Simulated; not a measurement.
All numbers below come from DFT PBE, scalar-relativistic, plane waves, PAW. All cells share a 420 eV cutoff and Γ-centred k meshes spaced about 0.3 Å⁻¹ or finer (0.25 for metals, 2π included). No spin polarisation in the final relaxations.

All energies are static (0 K, no zero-point motion). All come from trial cells, and lower structures may exist.

Question: Which of these relaxed structures of Sc2Ga5As is the lowest in energy?
A.

```
Sc Ga As
1.0
     4.05989    0.00000    0.00000
     0.00000    4.05989    0.00000
     0.00000    0.00000    8.69124
Sc Ga As
2 5 1
Cartesian
  0.0000 0.0000 4.3456
  0.0000 0.0000 0.0000
  0.0000 2.0299 6.4324
  2.0299 0.0000 6.4324
  2.0299 2.0299 4.3456
  0.0000 2.0299 2.2588
  2.0299 0.0000 2.2588
  2.0299 2.0299 0.0000
```

B.

```
Sc Ga As
1.0
     4.06949    0.00000    0.00000
     0.00000    4.06949    0.00000
     0.00000    0.00000   17.82110
Sc Ga As
4 10 2
Cartesian
  0.0000 2.0347 16.4855
  2.0347 0.0000 1.3356
  2.0347 0.0000 5.4221
  0.0000 2.0347 12.3990
  0.0000 0.0000 3.4917
  2.0347 2.0347 3.4917
  2.0347 2.0347 14.3294
  0.0000 0.0000 14.3294
  0.0000 2.0347 5.7047
  2.0347 2.0347 10.1918
  2.0347 2.0347 7.6293
  0.0000 0.0000 10.1918
  0.0000 0.0000 7.6293
  2.0347 0.0000 12.1164
  0.0000 2.0347 1.3611
  2.0347 0.0000 16.4600
```

C.

```
Sc Ga As
1.0
     3.90058    0.00000    0.00000
     0.00000    3.90058    0.00000
     0.00000    0.00000    9.44608
Sc Ga As
2 5 1
Cartesian
  1.9503 1.9503 4.7230
  0.0000 0.0000 0.0000
  0.0000 1.9503 7.1760
  1.9503 0.0000 7.1760
  1.9503 1.9503 0.0000
  0.0000 1.9503 2.2701
  1.9503 0.0000 2.2701
  0.0000 0.0000 4.7230
```

Answer: B. It has space group P4/nmm (No. 129); the next, A, with space group P4/mmm (No. 123), lies 20 meV/atom higher. Counting Ga or Sc atoms around As (for each partner element, those within 1.25 times its shortest distance or 1.15 times the sum of covalent radii, where it is the nearest in units of that sum or under 1.3; a plus sign parts groups by distance over the sum of covalent radii), the lowest has As 5+4 and the next has As 4+8.

The k mesh leaves some 4 meV/atom of noise in the energy of each metallic cell. Cells relaxed within their symmetry can be saddle points. Some candidate types were left out of the draw beforehand, so a known form may be missing.

Run times: 6 of the runs behind this (PBE cell relaxation; inputs of 8 to 16 atoms) took 52 s to 8 min of wall time each (median 2.6 min), on one thread of Intel Xeon at 2.7 GHz. Launch command: `dft run input.yaml --threads 1 --pin off --max-ram 2560MiB --backend cpu --events-out ev --progress --plain --runs-dir out`. The hosts were shared, and the program was a development build.
